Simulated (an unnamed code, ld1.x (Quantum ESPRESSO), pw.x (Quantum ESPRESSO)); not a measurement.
From atom to crystal: PAW potential for C

```json
{
  "Element": "C",
  "Generator": "ld1.x (Quantum ESPRESSO) 7.5",
  "Type": "PAW",
  "Functional": "PBE",
  "Relativity": "scalar-relativistic",
  "Frozen core": "[He]",
  "Valence charge": "4",
  "Reference configuration": "2s2 2p2",
  "Partial waves": "2s (bound): rcut 0.95, rcutus 1.30 bohr; 2s channel at 0.7 Ry: rcut 0.95, rcutus 1.30 bohr; 2p (bound): rcut 2.35, rcutus 3.00 bohr; 2p channel at 4.85 Ry: rcut 2.35, rcutus 3.00 bohr; 3d channel at 0.05 Ry: rcut 2.50, rcutus 3.30 bohr; 3d channel at 2.3 Ry: rcut 2.50, rcutus 3.30 bohr",
  "Local potential": "all-electron potential smoothed inside 3.05 bohr (lloc = -1)",
  "Core correction": "Bessel-smoothed model core inside 1.30 bohr",
  "Augmentation charge": "PSQ, inside the norm-conserving radii"
}
```

Atomic tests: cutoffs needed: 8 Ry and 10 Ry (the cutoffs (Ry, on a coarse ladder) from which the occupation-weighted sum of valence levels, in a spherical-Bessel basis at the reference potential, stays within 10 and 1 mRy of its value at 400 Ry); ghost test: no extra level below or beside the all-electron valence levels (s, p, d, f tested) (spherical-Bessel basis up to 400 Ry, 20 bohr box); configuration tests: 1 of 7 tests not solved or not reliable.

Crystal test: fcc C in pw.x 7.5, no spin, 18³ k-points, Fermi–Dirac smearing 0.01 Ry, cutoffs 40/420 Ry. The lattice is a test structure that the element need not adopt, and mesh and smearing are coarse.

pw.x input:

```
&control
  calculation='scf', prefix='x', pseudo_dir='./', outdir='./tmp', tstress=.true., disk_io='low'
/
&system
  ibrav=0, nat=1, ntyp=1, ecutwfc=40, ecutrho=420, nbnd=9,
  occupations='smearing', smearing='fd', degauss=0.01
/
&electrons
  conv_thr=1e-09, mixing_beta=0.4, electron_maxstep=70
/
ATOMIC_SPECIES
C 1.0 C.UPF
CELL_PARAMETERS angstrom
  0.00000000 1.55057211 1.55057211
  1.55057211 0.00000000 1.55057211
  1.55057211 1.55057211 0.00000000
ATOMIC_POSITIONS crystal
C 0.0000 0.0000 0.0000
K_POINTS automatic
18 18 18 0 0 0
```

```bash
pw.x < C.scf.in > C.scf.out
```

Question: How does the run end?

Answer: Failed (c_bands: too many bands are not converged). The largest radius (3.30 bohr) exceeds half the bond length (2.07 bohr), so the spheres overlap, which is one possible source of error among others. Atomic configuration tests: 1 of 7 tests not solved or not reliable. The log shows:

```
Message from routine setup:
     using ibrav=0 with symmetry is DISCOURAGED, use correct ibrav instead
     lattice parameter (alat)  =       4.1439  a.u.
     unit-cell volume          =      50.3156 (a.u.)^3
     number of electrons       =         4.00
     number of Kohn-Sham states=            9
     kinetic-energy cutoff     =      40.0000  Ry
     charge density cutoff     =     420.0000  Ry
     scf convergence threshold =      1.0E-09
     Exchange-correlation= SLA  PW   PBX  PBC
     number of k points=   195  Fermi-Dirac smearing, width (Ry)=  0.0100
     iteration #  1     ecut=    40.00 Ry     beta= 0.40
     total energy              =     -17.72888540 Ry
     estimated scf accuracy    <       0.02059522 Ry
     iteration #  2     ecut=    40.00 Ry     beta= 0.40
     total energy              =     -17.72849527 Ry
     estimated scf accuracy    <       0.00598544 Ry
     iteration #  3     ecut=    40.00 Ry     beta= 0.40
     c_bands:  1 eigenvalues not converged
     c_bands:  3 eigenvalues not converged
     total energy              =     -17.72953486 Ry
     estimated scf accuracy    <       0.00005199 Ry
     iteration #  4     ecut=    40.00 Ry     beta= 0.40
     c_bands:  5 eigenvalues not converged
     c_bands:  2 eigenvalues not converged
     [... 36 repeated lines left out ...]
     Error in routine c_bands (1):
     too many bands are not converged
```
